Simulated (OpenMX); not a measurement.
# BAs (Pm-3m) in OpenMX: further runs

One crystal, BAs, is run at these levels: PBE; tasks: band structure.

All numbers are computed with OpenMX 3.8.5; they aren't measurements. Logs are shortened: lines on timing, memory, paths and dates and some standing lists are left out, and cuts for length are marked.

### 1 Starting point

It takes space group Pm-3m (No. 221, cubic). The conventional cell has a = 2.812 Å, b = 2.812 Å, c = 2.812 Å, α = 90.00°, β = 90.00°, γ = 90.00°. B (site symmetry m-3m) is surrounded by 8 As at 2.44 Å. As (site symmetry m-3m) has 8 B at 2.44 Å as nearest neighbours.

The cell was built by a generator and needn't be a form met in nature.

### 2 Band structure, PBE

Input file BAs.dat:

```
System.CurrrentDirectory             ./
System.Name                          BAs
DATA.PATH                            ./DFT_DATA13
level.of.stdout                      1
level.of.fileout                     0
Species.Number                       2
<Definition.of.Atomic.Species
  B   B7.0-s2p2d1            B_PBE13
  As  As7.0-s3p2d2           As_PBE13
Definition.of.Atomic.Species>

Atoms.Number                         2
Atoms.SpeciesAndCoordinates.Unit     FRAC
<Atoms.SpeciesAndCoordinates
    1  B     0.5000000000    0.5000000000    0.5000000000   1.500  1.500
    2  As    0.0000000000    0.0000000000    0.0000000000   7.500  7.500
Atoms.SpeciesAndCoordinates>

Atoms.UnitVectors.Unit               Ang
<Atoms.UnitVectors
     2.8119597372    0.0000000000    0.0000000000
     0.0000000000    2.8119597372    0.0000000000
     0.0000000000    0.0000000000    2.8119597372
Atoms.UnitVectors>

scf.XcType                           GGA-PBE
scf.SpinPolarization                 off
scf.ElectronicTemperature            580.226
scf.energycutoff                     500.0
scf.maxIter                          100
scf.EigenvalueSolver                 band
scf.Kgrid                            7 7 7
scf.Mixing.Type                      rmm-diisk
scf.Init.Mixing.Weight               0.05
scf.Min.Mixing.Weight                0.001
scf.Max.Mixing.Weight                0.3
scf.Mixing.History                   25
scf.Mixing.StartPulay                8
scf.criterion                        1.0e-8
scf.stress.tensor                    on
MD.Type                              nomd
Band.dispersion                      on
Band.Nkpath                          6
<Band.kpath
    8   0.000000  0.000000  0.000000    0.000000  0.500000  0.000000  G X
    8   0.000000  0.500000  0.000000    0.500000  0.500000  0.000000  X M
   11   0.500000  0.500000  0.000000    0.000000  0.000000  0.000000  M G
   14   0.000000  0.000000  0.000000    0.500000  0.500000  0.500000  G R
   11   0.500000  0.500000  0.500000    0.000000  0.500000  0.000000  R X
    8   0.500000  0.500000  0.000000    0.500000  0.500000  0.500000  M R
Band.kpath>
```

Potentials or basis: OpenMX 2013 PBE set, B7.0-s2p2d1, As7.0-s3p2d2, grid cutoff 500 Ry.

Run with:

```
$ openmx BAs.dat -nt 1 > BAs.std
```

BAs.out:

```text
Required cutoff energy (Ryd) for 3D-grids = 500.0000
      Used cutoff energy (Ryd) for 3D-grids = 452.9903, 452.9903, 452.9903
  Num. of grids of a-, b-, and c-axes = 36, 36, 36

  Num.Grid1.    36
  Num.Grid2.    36
  Num.Grid3.    36

  Cell_Volume =    150.045785446940 (Bohr^3)
  GridVol     =      0.003216001917 (Bohr^3)
  Cell vectors (bohr) of the grid cell (gtv)
    gtv_a =  0.147606483173,  0.000000000000,  0.000000000000
    gtv_b =  0.000000000000,  0.147606483173,  0.000000000000
    gtv_c =  0.000000000000,  0.000000000000,  0.147606483173
    |gtv_a| =  0.147606483173
    |gtv_b| =  0.147606483173
    |gtv_c| =  0.147606483173

***********************************************************

***********************************************************
                  SCF history at MD= 1
***********************************************************

   SCF=   1  NormRD=  1.000000000000  Uele= -18.298252421261
   SCF=   2  NormRD=  0.587374100012  Uele= -18.345610428116
   SCF=   3  NormRD=  0.490034881165  Uele= -18.404311783049
   SCF=   4  NormRD=  0.233870811427  Uele= -18.566105577252
   SCF=   5  NormRD=  0.109722192641  Uele= -18.655004955027
   SCF=   6  NormRD=  0.067259868268  Uele= -18.687713537073
   SCF=   7  NormRD=  0.046164771134  Uele= -18.700602097667
   SCF=   8  NormRD=  0.032502004610  Uele= -18.706166053611
   SCF=   9  NormRD=  0.003978877292  Uele= -18.710347744378
   SCF=  10  NormRD=  0.000181316166  Uele= -18.712407653871
   SCF=  11  NormRD=  0.000023262067  Uele= -18.712345630438
   SCF=  12  NormRD=  0.000000756811  Uele= -18.712344381827
   SCF=  13  NormRD=  0.000000002915  Uele= -18.712343936334
   SCF=  14  NormRD=  0.000000000035  Uele= -18.712343938903

***********************************************************
        Total energy (Hartree) at MD = 1
***********************************************************

  Uele.        -18.712343938903

  Ukin.        103.729662736636
  UH0.       -1427.572368884907
  UH1.           0.003769623250
  Una.        -105.162574608780
  Unl.           1.488565463991
  Uxc0.         -9.224917788718
  Uxc1.         -9.224917788718
  Ucore.      1337.088531594397
  Uhub.          0.000000000000
  Ucs.           0.000000000000
  Uzs.           0.000000000000
  Uzo.           0.000000000000
  Uef.           0.000000000000
  UvdW           0.000000000000
  Utot.       -108.874249652849

  Note:
[... 19 lines left out ...]
  (see also PRB 72, 045121(2005) for the energy contributions)

  Chemical potential (Hartree)      -0.189351837232

***********************************************************
           Eigenvalues (Hartree) of SCF KS-eq.
***********************************************************

   Chemical Potential (Hatree) =  -0.18935183723187
   Number of States            =  18.00000000000004
   Eigenvalues
              Up-spin           Down-spin

   kloop=0
   k1=  -0.42857 k2=  -0.42857 k3=  -0.42857

    1   -1.52590241161464  -1.52590241161464
    2   -1.52590236282223  -1.52590236282223
    3   -1.52587507293371  -1.52587507293371
    4   -1.52418722283246  -1.52418722283246
    5   -1.52418719777467  -1.52418719777467
    6   -0.48737311235884  -0.48737311235884
[... 10 lines left out ...]
   17    0.96107553448076   0.96107553448076
   18    0.96107800323733   0.96107800323733
   [... 14 higher levels ...]

   kloop=1
   k1=  -0.42857 k2=  -0.42857 k3=  -0.28571

    1   -1.52598907700231  -1.52598907700231
    2   -1.52569422206576  -1.52569422206576
    3   -1.52566437510409  -1.52566437510409
    4   -1.52522260892283  -1.52522260892283
    5   -1.52419233570609  -1.52419233570609
    6   -0.54560585071206  -0.54560585071206
[... 10 lines left out ...]
   17    0.72502536869168   0.72502536869168
   18    0.94701984863464   0.94701984863464
   [... 14 higher levels ...]

   [... 169 further k-points ...]

   kloop=171
   k1=   0.00000 k2=  -0.00000 k3=   0.00000

    1   -1.52866570813463  -1.52866570813463
    2   -1.52866569142055  -1.52866569142055
    3   -1.52494680372700  -1.52494680372700
    4   -1.52494677891330  -1.52494677891330
    5   -1.52494674250165  -1.52494674250165
    6   -0.82027395182175  -0.82027395182175
[... 10 lines left out ...]
   17    0.63332952920437   0.63332952920437
   18    0.63332958547251   0.63332958547251
   [... 14 higher levels ...]

***********************************************************
                   Mulliken populations
***********************************************************

  Total spin moment (muB)   0.000000000

                    Up spin      Down spin     Sum           Diff
      1    B      1.180767133  1.180767133   2.361534266   0.000000000
      2   As      7.819232867  7.819232867  15.638465734   0.000000000

 Sum of MulP: up   =     9.00000 down          =     9.00000
              total=    18.00000 ideal(neutral)=    18.00000

  Decomposed Mulliken populations

    1    B          Up spin      Down spin     Sum           Diff
            multiple
  s           0    0.533731326  0.533731326   1.067462651   0.000000000
   sum over m      0.533731326  0.533731326   1.067462651   0.000000000
  s           1   -0.013550637 -0.013550637  -0.027101275   0.000000000
   sum over m     -0.013550637 -0.013550637  -0.027101275   0.000000000
   sum over m+mul  0.520180688  0.520180688   1.040361377   0.000000000
  px          0    0.228501472  0.228501472   0.457002944   0.000000000
  py          0    0.228501571  0.228501571   0.457003143   0.000000000
  pz          0    0.228501609  0.228501609   0.457003218   0.000000000
   sum over m      0.685504652  0.685504652   1.371009304   0.000000000
  px          1   -0.030836973 -0.030836973  -0.061673945   0.000000000
  py          1   -0.030837122 -0.030837122  -0.061674243   0.000000000
  pz          1   -0.030837108 -0.030837108  -0.061674216   0.000000000
   sum over m     -0.092511202 -0.092511202  -0.185022405   0.000000000
   sum over m+mul  0.592993450  0.592993450   1.185986899   0.000000000
  d3z^2-r^2   0    0.011098890  0.011098890   0.022197781   0.000000000
  dx^2-y^2    0    0.011098886  0.011098886   0.022197772   0.000000000
  dxy         0    0.015131725  0.015131725   0.030263450   0.000000000
  dxz         0    0.015131723  0.015131723   0.030263445   0.000000000
  dyz         0    0.015131771  0.015131771   0.030263542   0.000000000
   sum over m      0.067592995  0.067592995   0.135185990   0.000000000
   sum over m+mul  0.067592995  0.067592995   0.135185990   0.000000000

    2   As          Up spin      Down spin     Sum           Diff
            multiple
  s           0    0.921879631  0.921879631   1.843759263   0.000000000
   sum over m      0.921879631  0.921879631   1.843759263   0.000000000
  s           1    0.025186270  0.025186270   0.050372539   0.000000000
   sum over m      0.025186270  0.025186270   0.050372539   0.000000000
  s           2    0.009393759  0.009393759   0.018787517   0.000000000
   sum over m      0.009393759  0.009393759   0.018787517   0.000000000
   sum over m+mul  0.956459660  0.956459660   1.912919320   0.000000000
  px          0    0.456436135  0.456436135   0.912872271   0.000000000
  py          0    0.456437385  0.456437385   0.912874770   0.000000000
  pz          0    0.456437247  0.456437247   0.912874494   0.000000000
   sum over m      1.369310767  1.369310767   2.738621534   0.000000000
  px          1    0.001482294  0.001482294   0.002964588   0.000000000
  py          1    0.001482127  0.001482127   0.002964255   0.000000000
  pz          1    0.001482174  0.001482174   0.002964348   0.000000000
   sum over m      0.004446595  0.004446595   0.008893190   0.000000000
   sum over m+mul  1.373757362  1.373757362   2.747514725   0.000000000
  d3z^2-r^2   0    0.999844838  0.999844838   1.999689677   0.000000000
  dx^2-y^2    0    0.999844841  0.999844841   1.999689682   0.000000000
  dxy         0    0.999780110  0.999780110   1.999560221   0.000000000
  dxz         0    0.999780111  0.999780111   1.999560221   0.000000000
  dyz         0    0.999780110  0.999780110   1.999560221   0.000000000
   sum over m      4.999030010  4.999030010   9.998060021   0.000000000
  d3z^2-r^2   1    0.071859096  0.071859096   0.143718193   0.000000000
  dx^2-y^2    1    0.071859001  0.071859001   0.143718002   0.000000000
  dxy         1    0.115422440  0.115422440   0.230844879   0.000000000
  dxz         1    0.115422436  0.115422436   0.230844871   0.000000000
  dyz         1    0.115422862  0.115422862   0.230845723   0.000000000
   sum over m      0.489985834  0.489985834   0.979971668   0.000000000
   sum over m+mul  5.489015845  5.489015845  10.978031689   0.000000000

***********************************************************
       xyz-coordinates (Ang) and forces (Hartree/Bohr)
***********************************************************

<coordinates.forces
  2
    1     B     1.40598   1.40598   1.40598  -0.000000000050 -0.000000000000  0.000000000000
    2    As     0.00000   0.00000   0.00000   0.000000000050  0.000000000000 -0.000000000000
coordinates.forces>

***********************************************************
       Fractional coordinates of the final structure
***********************************************************

     1      B     0.50000000000000   0.50000000000000   0.50000000000000
     2     As     0.00000000000000   0.00000000000000   0.00000000000000
```

Run time: 2 min. Hardware: 1 thread of Arm Neoverse V1, shared host; peak memory 0.84 GiB.

What came out:

| Quantity | Value |
| --- | --- |
| Free energy | -2962.6271 eV |
| Pressure | 19.6 GPa |
| Band gap along the path | none (metal or under the smearing width) |
| Mulliken charges | B +0.64; As -0.64 e |

Levels at the corners of the path, in eV from the Fermi level:
```csv
point,band 6,band 7,band 8,band 9,band 10,band 11,band 12,band 13
Γ,-17.17,-1.06,-1.06,-1.06,1.09,5.54,5.54,10.69
X,-13.77,-11.20,2.94,2.94,3.74,3.74,4.59,5.94
M,-10.08,-7.84,-7.84,-5.89,4.49,6.09,8.65,8.65
Γ,-17.17,-1.06,-1.06,-1.06,1.09,5.54,5.54,10.69
R,-6.82,-3.61,-3.61,-3.61,-2.61,-2.61,-2.61,-2.29
X|M,-13.77,-11.20,2.94,2.94,3.74,3.74,4.59,5.94
R,-6.82,-3.61,-3.61,-3.61,-2.61,-2.61,-2.61,-2.29
```

Caveat: the basis has few d functions beyond the semicore shells, which can make volumes several per cent too large; Mulliken charges move with the basis; the basis of atomic orbitals isn't converged, which shifts pressures, moduli and gaps.

### 3 Band structure, PBE

This run uses another cell than the first one, of 11.62 Å³/atom, 1.045 times its volume.

BAs.dat: that of step 2 with these lines changed.

```diff
@@ -20,5 +20,5 @@
 <Atoms.UnitVectors
-     2.8119597372    0.0000000000    0.0000000000
-     0.0000000000    2.8119597372    0.0000000000
-     0.0000000000    0.0000000000    2.8119597372
+     2.8539354740    0.0000000000    0.0000000000
+     0.0000000000    2.8539354740    0.0000000000
+     0.0000000000    0.0000000000    2.8539354740
 Atoms.UnitVectors>
```

Potentials or basis: OpenMX 2013 PBE set, B7.0-s2p2d1, As7.0-s3p2d2, grid cutoff 500 Ry.

Run with:

```
$ openmx BAs.dat -nt 1 > BAs.std
```

Wall time 2 min (1 thread of Arm Neoverse V1, shared host); peak memory 1.1 GiB.

It converged, with:

* Free energy: -2962.7527 eV
* Pressure: 12.0 GPa
* Band gap along the path: none (metal or under the smearing width)
* Mulliken charges: B +0.59; As -0.59 e

Levels at the corners of the path, in eV from the Fermi level:
```
point  band 6  band 7  band 8  band 9  band 10  band 11  band 12  band 13
    Γ  -16.76   -1.07   -1.07   -1.07     0.55     5.53     5.53    10.11
    X  -13.52  -10.88    2.82    2.82     3.47     3.47     4.21     5.44
    M  -10.09   -7.56   -7.56   -5.83     4.29     5.66     8.19     8.19
    Γ  -16.76   -1.07   -1.07   -1.07     0.55     5.53     5.53    10.11
    R   -7.10   -3.52   -3.52   -3.52    -2.48    -2.48    -2.48    -2.45
  X|M  -13.52  -10.88    2.82    2.82     3.47     3.47     4.21     5.44
    R   -7.10   -3.52   -3.52   -3.52    -2.48    -2.48    -2.48    -2.45
```

Caveat: the basis has few d functions beyond the semicore shells, which can make volumes several per cent too large; Mulliken charges move with the basis; the basis of atomic orbitals isn't converged, which shifts pressures, moduli and gaps.
